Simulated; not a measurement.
Recipe of this trial structure of Be2Zn3Te3: random cell by space group and Wyckoff sites (Cmmm, No. 65). Lengths were set from tabulated atomic sizes, so they are only a guess.

```
CELL_PARAMETERS angstrom
3.15745 -3.25392 0.00000
3.15745 3.25392 0.00000
0.00000 0.00000 7.94825
ATOMIC_POSITIONS crystal
Be 0.36541 0.36541 0.50000
Be 0.63459 0.63459 0.50000
Zn 0.24380 0.75620 0.50000
Zn 0.75620 0.24380 0.50000
Zn 0.50000 0.50000 0.00000
Te 0.00000 0.00000 0.63595
Te 0.00000 0.00000 0.36405
Te 0.00000 0.00000 0.00000
```

Computed with DFT PBE, scalar-relativistic, plane waves, PAW. Cutoff 420 eV, Gaussian smearing, Γ-centred meshes. Cell and atoms relax first on a coarse mesh, the cell is then made exact in the group found at 0.06 to 0.08 Å, and last on a converged mesh; the steps can't lower the symmetry of their start. No spin polarisation.

A guess keeps its type if space group and coordination stay and the shape of the cell changes little (axis ratios within about 15 %, angles within 6°); the volume may change.

Q: Does this structure survive the relaxation?

A: It doesn't keep its type. The symmetry stays Cmmm (No. 65). The volume per atom grows by 42.6 %, from 20.4 to 29.1 Å³. The shortest distance goes from 1.70 Å (Be–Be) to 2.15 Å (Be–Be). Counting neighbours within 15 % of an atom's shortest distance, the start has Be 3, Te 3/6, Zn 4 and the end Be 3, Te 2/4, Zn 2/4. In detail, at the end Be is surrounded by 1 Be at 2.15 Å, 2 Zn at 2.33 Å, 2 Te at 2.51 Å and 2 Zn at 2.59 Å; Zn on a site of symmetry m2m has 2 Be at 2.33 Å, 2 Be at 2.59 Å, 2 Zn at 2.70 Å and 2 Te at 2.78 Å; Te on a site of symmetry mm2 has 2 Be at 2.51 Å and 2 Zn at 2.78 Å; 2 more sites not described.

```cif
data_structure
_symmetry_space_group_name_H-M 'P 1'
_symmetry_Int_Tables_number 1
_cell_length_a 4.9043
_cell_length_b 4.9043
_cell_length_c 10.5372
_cell_angle_alpha 90.000
_cell_angle_beta 90.000
_cell_angle_gamma 113.198
_cell_volume 232.95
loop_
_atom_site_label
_atom_site_type_symbol
_atom_site_fract_x
_atom_site_fract_y
_atom_site_fract_z
_atom_site_occupancy
Be1 Be 0.30053 0.30053 0.50000 1
Be2 Be 0.69947 0.69947 0.50000 1
Zn1 Zn 0.24727 0.75273 0.50000 1
Zn2 Zn 0.75273 0.24727 0.50000 1
Zn3 Zn 0.50000 0.50000 0.00000 1
Te1 Te 0.00000 0.00000 0.68140 1
Te2 Te 0.00000 0.00000 0.31860 1
Te3 Te 0.00000 0.00000 0.00000 1
```

The last run used an 8×8×4 mesh (in the run's order of axes) for its 8-atom cell and Gaussian smearing of 0.10 eV. Spin–orbit coupling, which can matter for Te, is left out. Symmetry constrained the relaxation, so the result can be a saddle point. Another cell of the same search, in P3m1, lies 255 meV/atom lower, so this cell isn't the stable form at this level.

In counts of neighbours, a slash parts the counts of unlike sites.

Timing: 3 of the runs behind this (PBE cell relaxation; inputs of 8 atoms) needed 94 s to 3.2 min of wall time each, on one thread of Intel Xeon Gold 6455B (Sapphire Rapids). Launch command: `dft run input.yaml --threads 1 --pin off --max-ram 2560MiB --backend cpu --events-out ev --progress --plain --runs-dir out`. The hosts were shared with other jobs. The program was a development build.
